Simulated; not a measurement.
All numbers below come from an electronic-structure code, DFT PBE, scalar-relativistic, plane waves, PAW. Each cell gets a short relaxation within its symmetry: 420 eV, a coarse mesh through Γ, smearing of 0.15 eV, at most 16 steps to 0.08 eV/Å and 0.8 GPa. Magnetic atoms start with parallel moments. Energies are free energies per atom, good to about 0.1 eV/atom between metallic cells, end volumes are rough, and groups of ends are read at 0.1 Å.

Two trial cells of LaNiBN, not yet relaxed:

Cell 1.

Space group P4/nmm:1 (No. 129). a = 3.650 Å, b = 3.650 Å, c = 8.115 Å, α = 90.00°, β = 90.00°, γ = 90.00°
```
atom  site  symmetry       x       y       z
  La    2c       4mm  0.0000  0.5000  0.8748
  Ni    2c       4mm  0.5000  0.0000  0.7038
   B    2b      -4m2  0.0000  0.0000  0.5000
   N    2a      -4m2  0.0000  0.0000  0.0000
```

Cell 2.

Space group P4/mmm (No. 123). a = 3.016 Å, b = 3.016 Å, c = 7.038 Å, α = 90.00°, β = 90.00°, γ = 90.00°
```json
{"atom": "La", "site": "1d", "symmetry": "4/mmm", "x": "0.5000", "y": "0.5000", "z": "0.5000"}
{"atom": "Ni", "site": "1c", "symmetry": "4/mmm", "x": "0.5000", "y": "0.5000", "z": "0.0000"}
{"atom": "B", "site": "1a", "symmetry": "4/mmm", "x": "0.0000", "y": "0.0000", "z": "0.0000"}
{"atom": "N", "site": "1b", "symmetry": "4/mmm", "x": "0.0000", "y": "0.0000", "z": "0.5000"}
```

Problem. Compare their energies before and after the relaxation.

Solution. As given, cell 2 is lower by 0.29 eV/atom. Relaxed, cell 1 is lower by 0.68 eV/atom, so the order turns round. Cell 1 goes from P4/nmm at 13.5 Å³/atom to P4/nmm at 17.1 Å³/atom and gains 1.27 eV/atom. Cell 2 goes from P4/mmm at 16.0 Å³/atom to P4/mmm at 16.5 Å³/atom and gains 0.30 eV/atom. The closest pair in cell 1 goes from La–N at 2.09 Å to Ni–B at 2.01 Å. The closest pair in cell 2 goes from La–N and Ni–B at 2.13 Å to La–N and Ni–B at 2.31 Å. At the end: counting B, La or Ni atoms around N (for each partner element, those within 1.25 times its shortest distance or 1.15 times the sum of covalent radii, where it is the nearest in units of that sum or under 1.3), cell 1 and cell 2 both have N 4. The lowest end among all the guesses of this search lies 0.65 eV/atom under the better of the two.

The starting moments died out in these cells; another start or a finer mesh might hold them.

Of two of the runs behind this (PBE cell relaxation; inputs of 4 to 8 atoms), the shorter took 27 s of wall time and the longer 2.4 min, on one thread of Arm Neoverse V1. Launch command: `dft run input.yaml --threads 1 --pin off --max-ram 2560MiB --backend cpu --events-out ev --progress --plain --runs-dir out`. The hosts were shared, so the times are rough. The program was a development build.
